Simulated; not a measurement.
YbIn$_{5}$Rh: settings compared

The input file (plane waves):

```yaml
crystal:
  lattice:
    - [4.489995, 0.014184, -0.053637]
    - [0.014184, 4.375657, 0.008077]
    - [-0.086866, 0.013081, 7.320594]
  atoms:
    - { symbol: In, position: [0.51579, 0.583247, 0.962546] }
    - { symbol: Yb, position: [0.005561, 0.977356, 0.999418] }
    - { symbol: Rh, position: [0.933207, 0.984239, 0.483996] }
    - { symbol: In, position: [0.488461, 0.945781, 0.334784] }
    - { symbol: In, position: [0.995019, 0.455985, 0.363114] }
    - { symbol: In, position: [0.452099, 0.968539, 0.726981] }
    - { symbol: In, position: [0.974321, 0.488107, 0.694608] }
kpoints:
  mp_grid: { grid: [4, 4, 3], shift: [0.5, 0.0, 0.5] }
magnetization:
  spin_polarized: true
scf:
  occupations: { method: fermi_dirac }
hamiltonian:
  pseudopotentials: { kind: paw }
  xc: pbe
basis:
  ecutwfc: 420
output:
  forces: true
  stress: true
  eigenvalues: true
  write_density: true
  write_potential: true
  elf: true
  volumetric_format: npy
```

Run with:

```bash
dft run input.yaml --threads 1 --pin off --max-ram 2560MiB --backend cpu --events-out ev --progress --plain --runs-dir out
```

Origin of the cell: a strained cell with displaced atoms, so it need not be a known compound.

The smearing width isn't typed, so it takes its default of 0.1 eV.

Output of this run (shortened):

```
Pseudopotentials: kind: paw
Pseudopotential: In, paw, valence charge 13, recommended cutoff 420 eV (normal), In.paw
Pseudopotential: Yb, paw, valence charge 24, recommended cutoff 420 eV (normal), Yb.paw
Pseudopotential: Rh, paw, valence charge 17, recommended cutoff 420 eV (normal), Rh.paw
Functional definition: PBE
  exchange = pbe_x(kappa = kappa, mu = beta*pi^2/3)
  correlation = pbe_c(beta = beta)
Crystal: 7 atoms, lattice volume = 143.803 Å³
Basis set: ecut = 420 eV, 2839 PW (Γ), exchange–correlation on 64×60×100 points (8 copies of the dense FFT grid, shifted against one another)
Bands: 64, of which v1, the nominal top of the filled ones, is band 53 counted from 1 (52 counted from 0)
Symmetry: 1 space group operations
Space group: P1 (ITA 1), of the structure as read, at distance tolerance 5.2e-5 Å
[… 7 lines left out …]
Initial density: superposition of atomic densities (chi_scale 0.1, normalization cell, long waves kept (reshape's long-wave potential 0.13 eV rms))
Functional: x = pbe(κ = 0.804, μ = 0.219515), c = pbe(β = 0.066725)
SCF iter   1: F=—  HF=-48187.811734 eV  Δρ=4.91e-2  dr2=3.09e1  dr2_m=0.00e0  M=0.000 μB ∫|m|=0.000 μB  defer=10
SCF iter   2: F=—  HF=-48185.387096 eV  Δρ=3.20e-2  dr2=5.71e0  dr2_m=0.00e0  M=0.000 μB ∫|m|=0.000 μB  defer=41
SCF iter   3: F=—  HF=-48186.046917 eV  Δρ=2.54e-2  dr2=6.19e0  dr2_m=0.00e0  M=0.000 μB ∫|m|=0.000 μB  defer=40
SCF iter   4: F=—  HF=-48185.087290 eV  Δρ=1.59e-2  dr2=3.20e0  dr2_m=0.00e0  M=0.000 μB ∫|m|=0.000 μB  defer=50
SCF iter   5: F=—  HF=-48184.818260 eV  Δρ=2.86e-2  dr2=4.37e0  dr2_m=0.00e0  M=0.000 μB ∫|m|=0.000 μB  defer=52
[… 26 lines left out …]
SCF iter  32: F=—  HF=-48184.595508 eV  Δρ=1.97e-5  dr2=2.91e-6  dr2_m=0.00e0  M=0.000 μB ∫|m|=0.000 μB  defer=31
SCF iter  33: F=-48184.595508 eV  HF=-48184.595508 eV  Δρ=2.88e-6  dr2=5.42e-8  dr2_m=0.00e0  M=0.000 μB ∫|m|=0.000 μB
SCF iter  34: F=-48184.595508 eV  HF=-48184.595508 eV  Δρ=3.09e-6  dr2=6.15e-8  dr2_m=0.00e0  M=0.000 μB ∫|m|=0.000 μB
SCF iter  35: F=-48184.595452 eV  HF=-48184.595510 eV  Δρ=8.12e-5  dr2=4.40e-5  dr2_m=0.00e0  M=0.000 μB ∫|m|=0.000 μB  κ⁻¹=1.0e0(r=1)
SCF iter  36: F=-48184.595508 eV  HF=-48184.595508 eV  Δρ=3.44e-6  dr2=8.40e-8  dr2_m=0.00e0  M=0.000 μB ∫|m|=0.000 μB
SCF 1 converged in 36 iterations: F = -48184.595508 eV  dr2 = 8.40e-8
SCF converged after 36 iterations
an eigenvalue changed by more than its tolerance at an iteration that met the thresholds in force, so the SCF went on 2 times, its first undamped step at iteration 34: the last check found none over its tolerance
Magnetization: 0.0000 μB (53.0000 up, 53.0000 down)
Absolute magnetization: 0.0000 μB (∫|ρ↑−ρ↓|)
Spin contamination: 0.0000 ħ² per cell (⟨S²⟩ above its minimum at these occupations)
Per-site moments (μB) at R_I (Å): [(0.0, 0.997519), (0.0, 1.159915), (0.0, 0.932620), (0.0, 0.932620), (0.0, 0.934027), (0.0, 0.997519), (0.0, 1.004613)]
Free energy (F): -48184.595508 eV
Harris-Foulkes:  -48184.595508 eV  (|F-HF|=9.06e-8)
Internal energy: -48184.466805 eV  (E = F + TS)
E sigma→0 (E₀):  -48184.531156 eV
Entropy (-TS):   -0.128703 eV (-18.386 meV/atom)
Fermi energy:    14.783643 eV
--- Per-component energies (eV) ---
  E_band       = 24.744560
  E_kinetic    = 2181.144404
  E_local      = -13463.737875  (includes V_loc(G=0)·N_el)
  E_nonlocal   = 2732.569598
  E_hartree    = 5618.092203
  E_xc         = -1479.897985
  E_vxc        = -1002.636795  (∫ρ·V_xc dr)
  E_paw        = -31707.752961  (= ΣΔE_a)
  E_vpaw       = -1658.755536  (= ΣTr[D̂ρ^β])
  E_aug_tail   = 0.001030  (compensation charges beyond the density's cutoff)
  E_ewald      = -12064.885220
  E_smearing   = -0.128703  (= −TS)
[… 4 lines left out …]
  atom   3  Rh     3.937156    -2.942553     5.186802
  atom   4  In    -4.550947    -0.159742    -3.657547
  atom   5  In     0.954537     3.187489    -7.344829
  atom   6  In     0.323995     3.372275    -3.297284
  atom   7  In    -0.142303    -0.494999     4.021435
  max |Σ_I F_I| component: 5.62e-5 eV/Å
--- Stress (GPa, compression-positive) ---
       23.959795       1.412113       3.921842
        1.412113      31.996972      -7.172295
        3.921842      -7.172295      29.650229
  P = ⅓ Tr σ = 28.5357 GPa (285.357 kbar)
```

The same input was run again with these changes:

1. `scf.mixing.preconditioner` default → none; `hamiltonian.dispersion` default → d3bjatm
2. `hamiltonian.pseudopotentials` { kind: paw } → { kind: nc, accuracy: standard }; `scf.lower_state_search` default → standard
3. `kpoints.mp_grid.grid` [4, 4, 3] → [3, 3, 2]
4. `hamiltonian.hubbard` default → { sites: [{ species: Yb, l: f, u_eff: 20.0 }] }; `scf.max_iter` default → 60

```json
{"run": "base", "end": "converged", "SCF iterations": "36", "P (GPa)": "28.54", "max force component (eV/Å)": "7.345", "gap on mesh (eV)": "none", "moment (μB)": "0.00", "ΔE(σ→0) (meV/atom)": "0"}
{"run": "1", "end": "converged", "SCF iterations": "33", "P (GPa)": "25.41", "max force component (eV/Å)": "7.336", "gap on mesh (eV)": "none", "moment (μB)": "0.00", "ΔE(σ→0) (meV/atom)": "–"}
{"run": "2", "end": "input refused", "SCF iterations": "0", "P (GPa)": "–", "max force component (eV/Å)": "–", "gap on mesh (eV)": "–", "moment (μB)": "–", "ΔE(σ→0) (meV/atom)": "–"}
{"run": "3", "end": "converged", "SCF iterations": "39", "P (GPa)": "28.32", "max force component (eV/Å)": "7.400", "gap on mesh (eV)": "none", "moment (μB)": "0.00", "ΔE(σ→0) (meV/atom)": "-6.35"}
{"run": "4", "end": "cut by time", "SCF iterations": "25", "P (GPa)": "–", "max force component (eV/Å)": "–", "gap on mesh (eV)": "–", "moment (μB)": "–", "ΔE(σ→0) (meV/atom)": "–"}
```

Energies are compared only where functional, datasets, charge and starting cell are the same.

Not properties of the system: run 3 (too coarse or loose: `kpoints.mp_grid.grid` = [3, 3, 2]).

Caveats of the base run: f shells without a U or exact exchange are poorly placed; no moments, though an odd count or open d shells may carry them; no spin-orbit coupling, though heavy elements are present; spin is on but no moment was typed; the given cell is far from equilibrium, with atoms too close or a volume far off; the k mesh is coarse if the cell is a metal.

The base run took 2.6 min on 1 thread of AMD EPYC 7R43 64-Core Processor (Zen 3), on a shared host, peak memory 0.68 GiB, from the program's own first density.
